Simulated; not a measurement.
Computed with an electronic-structure code, DFT PBE, scalar-relativistic, plane waves, PAW. All cells share a 420 eV cutoff and Γ-centred k meshes spaced about 0.3 Å⁻¹ or finer (0.25 for metals, 2π included). No spin polarisation.

Relaxed structures of Zr₂Nb₂F₃, with energies over the first row. Coordination counts F atoms around Nb and Zr (those within 1.25 times the shortest such distance or 1.15 times the sum of covalent radii; a plus sign parts nearer from farther groups; the shortest distance is added where it is long for a bond; a slash parts the counts of unlike sites).

```
#   form                       sites  V (Å³/atom)                 coordination  ΔE (meV/atom)
1  P-3m1      Zr 2d; Nb 2d; F 2d, 1a         15.7                   Zr 3, Nb 1              0
2   P3m1  Zr 1b, 1a; Nb 1c, 1b; F 3d         17.4  Zr 3/6, Nb 3/6+6 from 3.6 Å             75
```

A further structure, relaxed alike:

```yaml
crystal:
  lattice:
    - [2.44697, 1.41276, 4.90986]
    - [-2.44697, 1.41276, 4.90986]
    - [0.00000, -2.82552, 4.90986]
  atoms:
    - { symbol: Zr, position: [0.00000, 0.00000, 0.00000] }
    - { symbol: Zr, position: [0.50000, 0.50000, 0.50000] }
    - { symbol: Nb, position: [0.29979, 0.29979, 0.29979] }
    - { symbol: Nb, position: [0.70021, 0.70021, 0.70021] }
    - { symbol: F, position: [0.00000, 0.00000, 0.50000] }
    - { symbol: F, position: [0.50000, 0.00000, 0.00000] }
    - { symbol: F, position: [0.00000, 0.50000, 0.00000] }
```

**Question.** Where does it fall in the ranking, and at what energy?

**Answer.** It is the lowest, 76 meV/atom below row 1, with space group R-3m (No. 166) and 14.5 Å³/atom. Counting F atoms around Nb and Zr, this cell has Zr 6/6 from 2.8 Å, Nb 3 and row 1 has Zr 3, Nb 1. Around Zr on its first site lie 6 F at 2.83 Å and 6 Nb at 2.87 Å; Zr on its second site is surrounded by 6 F at 2.45 Å, 2 Nb at 2.95 Å and 6 Nb at 3.44 Å; Nb is surrounded by 3 F at 2.42 Å, 4 Zr at 2.87–2.95 Å, 3 Nb at 2.99 Å and 3 Zr at 3.44 Å; F is surrounded by 2 Nb at 2.42 Å, 4 F at 2.45 Å, 2 Zr at 2.45 Å and 2 Zr at 2.83 Å.

In R-3m, P-3m1, P3m1 an odd number of electrons in the primitive cell allows no gap without spin; a larger cell or a magnetic state could open one. A magnetic state wasn't ruled out in cells without spin, among them P-3m1. With atoms moved at random, row 1 (by 0.43 eV/atom) fell into a lower structure. Row 2 and the further cell had no clear such test and can be saddle points. Some structure types and database cells were kept out of the candidates from the start, so a known form may be missing.

Run times: 3 of the runs behind this (PBE cell relaxation; inputs of 7 atoms) took 1.9 to 5.8 min of wall time each, on one thread of Intel Xeon Platinum 8375C (Ice Lake). Launch command: `dft run input.yaml --threads 1 --pin off --max-ram 2560MiB --backend cpu --events-out ev --progress --plain --runs-dir out`. The hosts were shared, and the program was a development build.
